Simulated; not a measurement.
All numbers below come from DFT PBE, scalar-relativistic, plane waves, PAW. Settings: cutoff 420 eV, Γ-centred meshes spaced at most about 0.3 Å⁻¹, and about 0.25 Å⁻¹ or finer for metals (2π included), Gaussian smearing. No spin polarisation.

All energies are static (0 K, no zero-point motion).

Question: Which of these relaxed structures of Zn5O2 is the lowest in energy?
A.

```
Zn O
1.0
     3.13945    0.00000    0.00000
    -1.56973    2.71884    0.00000
     0.00000    0.00000   11.59162
Zn O
5 2
Direct
  0.33333 0.66667 0.48449
  0.00000 0.00000 0.24108
  0.66667 0.33333 0.00340
  0.66667 0.33333 0.66915
  0.33333 0.66667 0.84109
  0.00000 0.00000 0.40921
  0.66667 0.33333 0.17159
```

B.

```
Zn O
1.0
     3.40901    0.00000    0.00000
    -1.70451    2.95229    0.00000
     0.00000    0.00000   10.38388
Zn O
5 2
Cartesian
  0.0000 1.9682 3.9904
  1.7045 0.9841 1.6891
  1.7045 0.9841 6.3935
  0.0000 1.9682 8.6948
  0.0000 0.0000 0.0000
  1.7045 0.9841 4.0066
  0.0000 1.9682 6.3773
```

Answer: A. The other, B, lies 105 meV/atom higher. Forms: A P3m1; B P-3m1. Counting Zn atoms around O (those within 1.25 times the shortest such distance or 1.15 times the sum of covalent radii; a plus sign parts nearer from farther groups): A has O 4; B has O 3+2. Both come from invented guesses.

Cells relaxed within their symmetry can be saddle points. Some types were kept out of the candidates beforehand, so the set may lack a known form.
